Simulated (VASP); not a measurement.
# Si: absorption at finite temperature by a displaced supercell

Si, Fd-3m (no. 227), 2 atoms in the cell. PBE, special (one-shot) thermal displacements in a supercell, independent-particle optics; PAW potentials Si (PBE set).

Variation: as recommended; Supercell: 3 × 3 × 3; Mesh for the optics: 3 × 3 × 3.

## Input

INCAR.step1:
```
SYSTEM = Si
ALGO = Normal ; EDIFF = 1E-8
EDIFFG = -0.001 ; EFERMI = MIDGAP
ENCUT = 300 ; GGA = PE
IBRION = 2 ; ISIF = 3
ISMEAR = 0 ; LASPH = .True.
LCHARG = .False. ; LREAL = .False.
LWAVE = .False. ; NELM = 100
NSW = 60 ; PREC = Accurate
SIGMA = 0.01
```

INCAR.step2:
```
SYSTEM = Si
ALGO = Normal ; EDIFF = 1E-7
EFERMI = MIDGAP ; ENCUT = 300
GGA = PE ; IBRION = 6
ISMEAR = 0 ; KPAR = 2
LASPH = .True. ; LCHARG = .False.
LREAL = .False. ; LWAVE = .False.
NELM = 100 ; NFREE = 2
NSW = 1 ; PHON_LMC = .True.
PHON_NSTRUCT = 0 ; PHON_NTLIST = 3
PHON_TLIST = 0.0 300.0 700.0 ; POTIM = 0.015
PREC = Accurate ; SIGMA = 0.01
```

INCAR.step3:
```
SYSTEM = Si
ALGO = Normal ; CSHIFT = 0.02
EDIFF = 1E-6 ; EFERMI = MIDGAP
ENCUT = 300 ; GGA = PE
ISMEAR = 0 ; ISYM = 0
KPAR = 4 ; LASPH = .True.
LCHARG = .False. ; LOPTICS = .True.
LREAL = Auto ; LWAVE = .False.
NBANDS = 243 ; NCORE = 1
NEDOS = 3000 ; NELM = 100
PREC = Normal ; SIGMA = 0.05
```

KPOINTS.step1:
```
k-points
0
Gamma
  10 10 10
```

KPOINTS.step2:
```
Automatic mesh
0
Gamma
  2 2 2
  0 0 0
```

KPOINTS.step3:
```
Automatic mesh
0
Gamma
  3 3 3
  0 0 0
```

POSCAR.step1:
```
Si
1.0
    0.0000000000      2.7218511865      2.7218511865
    2.7218511865      0.0000000000      2.7218511865
    2.7218511865      2.7218511865      0.0000000000
Si
2
Direct
    0.5000000000      0.5000000000      0.5000000000
    0.7500000000      0.7500000000      0.7500000000
```

POSCAR.step2:
```
Si
 1.0000000000000000
     0.0000000000000000    8.1993077862449724    8.1993077862449724
     8.1993077862449724    0.0000000000000000    8.1993077862449724
     8.1993077862449724    8.1993077862449724    0.0000000000000000
 Si
  54
Direct
  0.1666666666666667  0.1666666666666667  0.1666666666666667
  0.1666666666666667  0.1666666666666667  0.4999999999999999
  0.1666666666666667  0.1666666666666667  0.8333333333333334
  0.1666666666666666  0.4999999999999998  0.1666666666666667
  0.1666666666666668  0.5000000000000000  0.4999999999999998
  0.1666666666666667  0.5000000000000000  0.8333333333333334
  0.1666666666666667  0.8333333333333334  0.1666666666666667
  0.1666666666666665  0.8333333333333334  0.5000000000000000
  0.1666666666666667  0.8333333333333334  0.8333333333333334
  0.4999999999999998  0.1666666666666666  0.1666666666666667
  0.5000000000000000  0.1666666666666668  0.4999999999999998
  0.5000000000000000  0.1666666666666667  0.8333333333333334
  0.4999999999999999  0.4999999999999999  0.1666666666666667
  0.4999999999999999  0.4999999999999999  0.4999999999999999
  0.4999999999999999  0.4999999999999999  0.8333333333333335
  0.4999999999999999  0.8333333333333334  0.1666666666666667
  0.4999999999999998  0.8333333333333334  0.5000000000000000
  0.5000000000000000  0.8333333333333334  0.8333333333333334
  0.8333333333333334  0.1666666666666667  0.1666666666666667
  0.8333333333333334  0.1666666666666665  0.5000000000000000
  0.8333333333333334  0.1666666666666667  0.8333333333333334
  0.8333333333333334  0.4999999999999999  0.1666666666666667
  0.8333333333333334  0.4999999999999998  0.5000000000000000
  0.8333333333333334  0.5000000000000000  0.8333333333333334
  0.8333333333333334  0.8333333333333334  0.1666666666666667
  0.8333333333333334  0.8333333333333334  0.5000000000000000
  0.8333333333333334  0.8333333333333334  0.8333333333333334
  0.2500000000000000  0.2500000000000000  0.2500000000000000
  0.2500000000000000  0.2500000000000000  0.5833333333333334
  0.2500000000000000  0.2500000000000000  0.9166666666666666
  0.2500000000000000  0.5833333333333334  0.2500000000000000
  0.2500000000000000  0.5833333333333334  0.5833333333333334
  0.2500000000000000  0.5833333333333334  0.9166666666666666
  0.2500000000000000  0.9166666666666666  0.2500000000000000
  0.2500000000000000  0.9166666666666666  0.5833333333333334
  0.2500000000000000  0.9166666666666666  0.9166666666666666
  0.5833333333333334  0.2500000000000000  0.2500000000000000
  0.5833333333333334  0.2500000000000000  0.5833333333333334
  0.5833333333333334  0.2500000000000000  0.9166666666666666
  0.5833333333333334  0.5833333333333334  0.2500000000000000
  0.5833333333333334  0.5833333333333334  0.5833333333333334
  0.5833333333333334  0.5833333333333334  0.9166666666666666
  0.5833333333333334  0.9166666666666666  0.2500000000000000
  0.5833333333333334  0.9166666666666666  0.5833333333333334
  0.5833333333333334  0.9166666666666666  0.9166666666666666
  0.9166666666666666  0.2500000000000000  0.2500000000000000
  0.9166666666666666  0.2500000000000000  0.5833333333333334
  0.9166666666666666  0.2500000000000000  0.9166666666666666
  0.9166666666666666  0.5833333333333334  0.2500000000000000
  0.9166666666666666  0.5833333333333334  0.5833333333333334
  0.9166666666666666  0.5833333333333334  0.9166666666666666
  0.9166666666666666  0.9166666666666666  0.2500000000000000
  0.9166666666666666  0.9166666666666666  0.5833333333333334
  0.9166666666666666  0.9166666666666666  0.9166666666666666
```

Commands (each step's output is kept before the next begins; the step before writes the POSCAR.T files):
```
cat potpaw_PBE.64/Si/POTCAR > POTCAR
cp INCAR.step1 INCAR
cp KPOINTS.step1 KPOINTS
cp POSCAR.step1 POSCAR
mpirun -np 8 vasp_std > vasp.out
cp CONTCAR POSCAR
cp INCAR.step2 INCAR
cp KPOINTS.step2 KPOINTS
cp POSCAR.step2 POSCAR
mpirun -np 8 vasp_std > vasp.out
cp INCAR.step3 INCAR
cp KPOINTS.step3 KPOINTS
mpirun -np 8 vasp_std > vasp.out
cp POSCAR.T=0. POSCAR
mpirun -np 8 vasp_std > vasp.out
cp POSCAR.T=300. POSCAR
mpirun -np 8 vasp_std > vasp.out
cp POSCAR.T=700. POSCAR
mpirun -np 8 vasp_std > vasp.out
```

## Result

- Zero-point change of the gap (meV): -61

Gap at the supercell's Gamma point:

| T (K) | averaged edges (eV) | extreme levels (eV) | change (meV) |
|---|---|---|---|
| 0 | 0.699 | 0.554 | -61.0 |
| 300 | 0.679 | 0.510 | -80.7 |
| 700 | 0.610 | 0.375 | -150.2 |

Absorptive part of the dielectric function, broadened by 0.25 eV:

| E (eV) | atoms at rest | 0 K | 300 K | 700 K |
|---|---|---|---|---|
| 0.50 | 0.023 | 0.045 | 0.062 | 0.159 |
| 0.80 | 0.039 | 0.078 | 0.113 | 0.284 |
| 1.10 | 0.061 | 0.141 | 0.216 | 0.524 |
| 1.40 | 0.096 | 0.280 | 0.423 | 0.942 |
| 1.70 | 0.171 | 0.521 | 0.781 | 1.761 |
| 2.00 | 0.690 | 1.620 | 2.308 | 4.592 |
| 2.30 | 4.708 | 6.851 | 8.197 | 11.392 |
| 2.60 | 14.162 | 15.341 | 16.247 | 18.338 |
| 2.90 | 19.549 | 20.921 | 22.132 | 25.367 |
| 3.20 | 29.254 | 31.435 | 33.206 | 35.866 |
| 3.50 | 42.435 | 41.272 | 40.754 | 37.909 |
| 3.80 | 34.823 | 31.548 | 29.484 | 25.837 |
| 4.10 | 16.797 | 16.757 | 16.602 | 16.748 |
| 4.40 | 13.762 | 14.551 | 15.112 | 15.959 |
| 4.70 | 17.444 | 17.444 | 17.541 | 17.101 |
| 5.00 | 19.735 | 18.350 | 17.523 | 15.681 |
| 5.30 | 14.437 | 13.473 | 12.675 | 11.383 |
| 5.60 | 8.039 | 8.126 | 7.941 | 7.681 |
| 5.90 | 5.636 | 5.649 | 5.584 | 5.500 |

Limits: The shift is that of supercells of 54 atoms and isn't converged in their size; the gap is that between states which the supercell folds onto Gamma, and can miss the true band edges; the optics are of independent particles, without excitons, on a coarse mesh whose single transitions still show.

VASP 6.6.1 took 1005 s on 8 cores (Intel Xeon Platinum 8559C (Emerald Rapids)), a shared host.
